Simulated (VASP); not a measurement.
# InP (F-43m) in VASP: further runs, part 2 of 2

VASP 6.6.1.

## Step 5: Single point, LDA

This run uses another cell than the first one, of 25.11 Å³/atom.

Contents of INCAR:

```
PREC = Accurate
ENCUT = 500
EDIFF = 1E-6
ISMEAR = 0
SIGMA = 0.01
LREAL = False
LASPH = True
NELM = 120
ALGO = Normal
ISIF = 2
LWAVE = False
LCHARG = False
GGA = CA
NBANDS = 16
GGA_COMPAT = False
```

Contents of KPOINTS:

```
regular mesh
0
Gamma
  8 8 8
```

Contents of POSCAR:

```
InP
1.0
    0.0000000000      2.9282276853      2.9282276853
    2.9282276853      0.0000000000      2.9282276853
    2.9282276853      2.9282276853      0.0000000000
In P
1 1
Direct
    0.0000000000      0.0000000000      0.0000000000
    0.7500000000      0.7500000000      0.7500000000
```

Potentials or basis: VASP PAW LDA potentials, release 64 (In_d, P).

Started as:

```
$ cat potpaw_LDA.64/In_d/POTCAR potpaw_LDA.64/P/POTCAR > POTCAR
$ mpirun -np 1 vasp_std > vasp.out
```

OUTCAR:

```text
PREC = Accurate
   ENCUT = 500
   EDIFF = 1E-6
   ISMEAR = 0
   LREAL = False
   LASPH = True
   NELM = 120
   ISIF = 2
   GGA = CA

 ion  position               nearest neighbor table
   1  0.000  0.000  0.000-   2 2.54   2 2.54   2 2.54   2 2.54
   2  0.750  0.750  0.750-   1 2.54   1 2.54   1 2.54   1 2.54

  LATTYP: Found a face centered cubic cell.
 ALAT       =     5.8564553706

  Lattice vectors:

 A1 = (   0.0000000000,   2.9282276853,   2.9282276853)
 A2 = (   2.9282276853,   0.0000000000,   2.9282276853)
 A3 = (   2.9282276853,   2.9282276853,   0.0000000000)

Analysis of symmetry for initial positions (statically):
=====================================================================
 Subroutine PRICEL returns:
 Original cell was already a primitive cell.

 Routine SETGRP: Setting up the symmetry group for a
 face centered cubic supercell.

 Subroutine GETGRP returns: Found 24 space group operations
 (whereof 24 operations were pure point group operations)
 out of a pool of 48 trial point group operations.

The static configuration has the point symmetry T_d .

Analysis of symmetry for dynamics (positions and initial velocities):
=====================================================================
 Subroutine PRICEL returns:
 Original cell was already a primitive cell.

 Routine SETGRP: Setting up the symmetry group for a
 face centered cubic supercell.

 Subroutine GETGRP returns: Found 24 space group operations
 (whereof 24 operations were pure point group operations)
 out of a pool of 48 trial point group operations.

The dynamic configuration has the point symmetry T_d .

 Subroutine INISYM returns: Found 24 space group operations
 (whereof 24 operations are pure point group operations),
 and found     1 'primitive' translations

----------------------------------------------------------------------------------------

                                     Primitive cell
[... 109 lines left out ...]
   IMIX   =      4    mixing-type and parameters
     AMIX     =   0.40;   BMIX     =  1.00
     AMIX_MAG =   1.60;   BMIX_MAG =  1.00
  volume/ion in A,a.u.               =      25.11       169.44
  Fermi-wavevector in a.u.,A,eV,Ry     =   1.162923  2.197605 18.400370  1.352389
  Thomas-Fermi vector in A             =   2.299478
   LORBIT       =      0    0 simple, 1 ext, 2 COOP (PROOUT), +10 PAW based schemes
   GGA     = CA    functional components
   LHFCALC =     F    Hartree Fock is set to
   AEXX    =    0.0000 exact exchange contribution
   IVDW    =     0    specifies the selected vdW correction
   LEPSILON=     F    determine dielectric tensor
   LRPA    =     F    only Hartree local field effects (RPA)
 non-spin polarized calculation
 Gauss-broadening in eV      SIGMA  =   0.01
  energy-cutoff  :      500.00
  volume of cell :       50.22
 maximum number of plane-waves:      1298
   NGX = 15   NGY = 15   NGZ = 15

 number of electron      18.0000010 magnetization

 Free energy of the ion-electron system (eV)
  ---------------------------------------------------
  ext. energy  EPLUGINS =         0.00000000
  ---------------------------------------------------
  free energy    TOTEN  =        -9.66993253 eV

  energy without entropy =       -9.66993253  energy(sigma->0) =       -9.66993253

 E-fermi :   5.0763     XC(G=0):  -9.6207

 val. band max:        5.0350280995   @ k =   0.0000   0.0000   0.0000
 cond. band min:       5.5579750788   @ k =   0.0000   0.0000   0.0000
 fundamental gap:      0.5229469792
 Fermi energy:         5.0762960701

 k-point     1 :       0.0000    0.0000    0.0000
  band No.  band energies     occupation
      1      -9.1572      2.00000
      2      -9.1572      2.00000
      3      -9.1572      2.00000
      4      -9.0010      2.00000
      5      -9.0010      2.00000
      6      -6.5264      2.00000
[... 433 lines left out ...]
      3      -9.0871      2.00000
      4      -9.0072      2.00000
      5      -8.9879      2.00000
      6      -4.4401      2.00000
[... 8 lines left out ...]
     15      15.6098      0.00000
     16      16.2799      0.00000

 [... further k-points ...]

------------------------ aborting loop because EDIFF is reached ----------------------------------------

  FORCE on cell =-STRESS in cart. coord.  units (eV):
  Direction    XX          YY          ZZ          XY          YZ          ZX
  --------------------------------------------------------------------------------------
  -------------------------------------------------------------------------------------
  Total       -0.3253501     -0.3253501     -0.3253501      0.0000000      0.0000000      0.0000000
  in kB      -10.3804684    -10.3804684    -10.3804684      0.0000000      0.0000000      0.0000000
  external PRESSURE =     -10.3804684 kB  Pullay stress =       0.0000000 kB

 VOLUME and BASIS-vectors are now :
 -----------------------------------------------------------------------------
  energy-cutoff  :      500.00
  volume of cell :       50.22
      direct lattice vectors                 reciprocal lattice vectors
     0.000000000  2.928227685  2.928227685    -0.170751749  0.170751749  0.170751749
     2.928227685  0.000000000  2.928227685     0.170751749 -0.170751749  0.170751749
     2.928227685  2.928227685  0.000000000     0.170751749  0.170751749 -0.170751749

 POSITION                                       TOTAL-FORCE (eV/Angst)
 -----------------------------------------------------------------------------------
      0.00000      0.00000      0.00000        -0.000000     -0.000000     -0.000000
      4.39234      4.39234      4.39234         0.000000      0.000000      0.000000
 -----------------------------------------------------------------------------------
    total drift:                               -0.000000     -0.000000      0.000000

  FREE ENERGIE OF THE ION-ELECTRON SYSTEM (eV)
  ---------------------------------------------------
  free  energy   TOTEN  =        -9.6699325295 eV

  energy  without entropy=       -9.6699325295  energy(sigma->0) =       -9.66993253
```

OSZICAR:

```text
N       E                     dE             d eps       ncg     rms          rms(c)
DAV:   1     0.110558054024E+03    0.11056E+03   -0.82812E+03   928   0.123E+03
DAV:   2    -0.240725602298E+01   -0.11297E+03   -0.10778E+03  1016   0.296E+02
DAV:   3    -0.989858813308E+01   -0.74913E+01   -0.74576E+01  1232   0.752E+01
DAV:   4    -0.100968050994E+02   -0.19822E+00   -0.19816E+00  1152   0.133E+01
DAV:   5    -0.101062090771E+02   -0.94040E-02   -0.94037E-02  1400   0.246E+00    0.584E+00
DAV:   6    -0.971728828449E+01    0.38892E+00   -0.58273E-01  1496   0.126E+01    0.346E+00
DAV:   7    -0.967536324422E+01    0.41925E-01   -0.13731E-01  1376   0.298E+00    0.117E+00
DAV:   8    -0.967008886675E+01    0.52744E-02   -0.12889E-02  1176   0.130E+00    0.350E-01
DAV:   9    -0.966990231627E+01    0.18655E-03   -0.98202E-04  1288   0.332E-01    0.170E-01
DAV:  10    -0.966993067873E+01   -0.28362E-04   -0.15024E-04  1368   0.169E-01    0.973E-02
DAV:  11    -0.966993477327E+01   -0.40945E-05   -0.32203E-05  1432   0.855E-02    0.568E-02
DAV:  12    -0.966993251849E+01    0.22548E-05   -0.47545E-06  1144   0.157E-02    0.899E-03
DAV:  13    -0.966993252947E+01   -0.10979E-07   -0.47227E-07   696   0.389E-03
   1 F= -.96699325E+01 E0= -.96699325E+01  d E =-.132729E-11
```

stdout:

```text
POSCAR found type information on POSCAR InP
 POSCAR found :  2 types and       2 ions
 scaLAPACK will be used
 LDA part: xc-table for (Slater(with rela. corr.)+CA(PZ))
 , standard interpolation
 POSCAR, INCAR and KPOINTS ok, starting setup
 FFT: planning ... GRIDC
 FFT: planning ... GRID_SOFT
 FFT: planning ... GRID
 WAVECAR not read
 entering main loop
```

Wall time 28 s (1 thread of Intel Xeon Platinum 8259CL at 2.50GHz (Skylake/Cascade Lake), shared host); peak memory 0.15 GiB.

What came out:

```yaml
Free_energy: -9.6699 eV
Pressure: -1.0 GPa
Band_gap_on_the_k_mesh: 0.52 eV
```

Levels at points of the mesh, in eV from the valence-band top:
```csv
k point,band 7,band 8,band 9,band 10,band 11,band 12
"(0.00, 0.00, 0.00)",0.00,0.00,0.00,0.52,3.96,3.96
"(0.50, 0.00, 0.00)",-5.84,-0.99,-0.99,1.33,4.70,4.70
"(0.50, 0.50, 0.00)",-5.87,-2.37,-2.37,1.59,2.13,9.01
```

Caveat: semilocal functionals underestimate gaps, and a narrow one can read as zero; spin-orbit coupling is left out, which moves the levels of the heavy elements.

## Step 6: Single point, LDA

This run uses another cell than the first one, of 25.11 Å³/atom.

Contents of INCAR:

```
PREC     = Accurate       # precision mode
ENCUT    = 500            # plane-wave cutoff, eV
EDIFF    = 1E-6           # SCF threshold, eV
ISMEAR   = 0              # smearing method
SIGMA    = 0.01           # smearing width, eV
LREAL    = F              # projectors in reciprocal space
LASPH    = T              # aspherical terms in the spheres
NELM     = 120            # most SCF steps
ALGO     = Normal         # electronic algorithm
ISIF     = 2              # what is computed and relaxed
LWAVE    = F              # write WAVECAR
LCHARG   = F              # write CHGCAR
NBANDS   = 16             # bands
GGA_COMPAT= F
```

Contents of KPOINTS:

```
Automatic mesh
0
Gamma
  8 8 8
```

POSCAR is that of step 5.

Potentials or basis: VASP PAW LDA potentials, release 64 (In_d, P).

Started as:

```
$ cat potpaw_LDA.64/In_d/POTCAR potpaw_LDA.64/P/POTCAR > POTCAR
$ mpirun -np 1 vasp_std > vasp.out
```

Run time: 26 s. Hardware: 1 thread of Intel Xeon Platinum 8259CL at 2.50GHz (Skylake/Cascade Lake), shared host; peak memory 0.15 GiB.

Results (log left out):

```
Free energy            : -9.6699 eV
Pressure               : -1.0 GPa
Band gap on the k mesh : 0.52 eV
```

Levels at points of the mesh, in eV from the valence-band top:
```tsv
k point	band 5	band 6	band 7	band 8	band 9	band 10	band 11	band 12	band 13	band 14
(0.00, 0.00, 0.00)	-14.04	-11.56	0.00	0.00	0.00	0.52	3.96	3.96	3.96	8.29
(0.50, 0.00, 0.00)	-14.02	-9.80	-5.84	-0.99	-0.99	1.33	4.70	4.70	6.90	9.24
(0.50, 0.50, 0.00)	-14.00	-9.13	-5.87	-2.37	-2.37	1.59	2.13	9.01	9.45	9.45
```

Caveat: semilocal functionals underestimate gaps, and a narrow one can read as zero; spin-orbit coupling is left out, which moves the levels of the heavy elements.

## Step 7: Against experiment

Step 2. Measured gap of InP: 1.4236 eV (direct; 1.6 K; a printed reference work, data compilation). This calculation gives 0.60 eV (-0.82 eV). Spin-orbit coupling on In is left out. The value is that of LDA, without temperature or zero-point motion. Semilocal functionals fall short of measured gaps as a rule.

Step 4. Against the measured gap of InP, 1.4236 eV (direct; 1.6 K; a printed reference work, data compilation), the calculated 0.60 eV is off by -0.82 eV. Spin-orbit coupling on In is left out. The value is that of LDA, without temperature or zero-point motion. Semilocal functionals fall short of measured gaps as a rule.
